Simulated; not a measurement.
All numbers below come from DFT PBE, scalar-relativistic, plane waves, PAW. All cells share a 420 eV cutoff and Γ-centred k meshes spaced at most about 0.3 Å⁻¹ (2π included). No spin polarisation.

Energies over the elements count from the elements' standard structures at the same level, with no fitted energy shifts.

These are static total energies at zero pressure. Larger cells and other orderings weren't all tried, so the list isn't exhaustive. Kohn–Sham gaps at this level usually fall short of measured ones. The reference form of S is held partly by dispersion forces, which this level lacks.

A search for BeCdS₄ gave 6 distinct relaxed structures. Coordination counts S atoms around Be and Cd (those within 1.25 times the shortest such distance or 1.15 times the sum of covalent radii, 1.27 where that leaves under three; a plus sign parts nearer from farther groups). Cells relaxed within their symmetry can be saddle points.

Question: Which structure of BeCdS₄ came out lowest?

Answer: The one with Be and Cd ordered on pyrite sites, space group P2_1/c (No. 14), reached from: a cell proposed by chemical analogy. It has a = 5.917 Å, b = 6.006 Å, c = 5.968 Å, β = 90.8°, 17.7 Å³/atom, a gap of 1.47 eV on the mesh. Be is surrounded by 2 S at 2.30 Å and 4 S at 2.44–2.45 Å; Cd is surrounded by 6 S at 2.63–2.70 Å; around S on its first site lie 1 S at 2.12 Å, 2 Be at 2.44–2.45 Å and 1 Cd at 2.70 Å; S on its second site is surrounded by 1 S at 2.11 Å, 1 Be at 2.30 Å and 2 Cd at 2.63–2.70 Å. Its energy over the elements is −0.318 eV/atom. Whether it is stable depends on the other phases of the system, which aren't compared here. An observed structure of this formula, if there is one, may be missing.

```cif
data_structure
_symmetry_space_group_name_H-M 'P2_1/c'
_symmetry_Int_Tables_number 14
_cell_length_a 5.9174
_cell_length_b 6.0058
_cell_length_c 5.9684
_cell_angle_alpha 90.000
_cell_angle_beta 90.820
_cell_angle_gamma 90.000
_cell_volume 212.09
loop_
_atom_site_label
_atom_site_type_symbol
_atom_site_symmetry_multiplicity
_atom_site_Wyckoff_symbol
_atom_site_fract_x
_atom_site_fract_y
_atom_site_fract_z
_atom_site_occupancy
Be1 Be 2 a 0.00000 0.50000 0.50000 1
Cd1 Cd 2 d 0.50000 0.00000 0.50000 1
S1 S 4 e 0.92771 0.38338 0.11159 1
S2 S 4 e 0.63235 0.57924 0.58924 1
```

Question: How much higher is the C2 structure with 20.8 Å³/atom and coordination Be 4, Cd 4+2 (reached from: VBiO4 type (C2))?

Answer: 16 meV/atom. Its gap on the mesh is 1.26 eV. It holds S–S pairs (shortest 2.15 Å).

Question: How much higher is the P2/m structure with 18.2 Å³/atom and coordination Be 6, Cd 6 (reached from: CrFeSb4 type (P2/m))?

Answer: 32 meV/atom. Its gap on the mesh is 0.64 eV. It holds S–S pairs (shortest 2.09 Å).

Some types were kept out of the candidates beforehand, so the set may lack a known form.
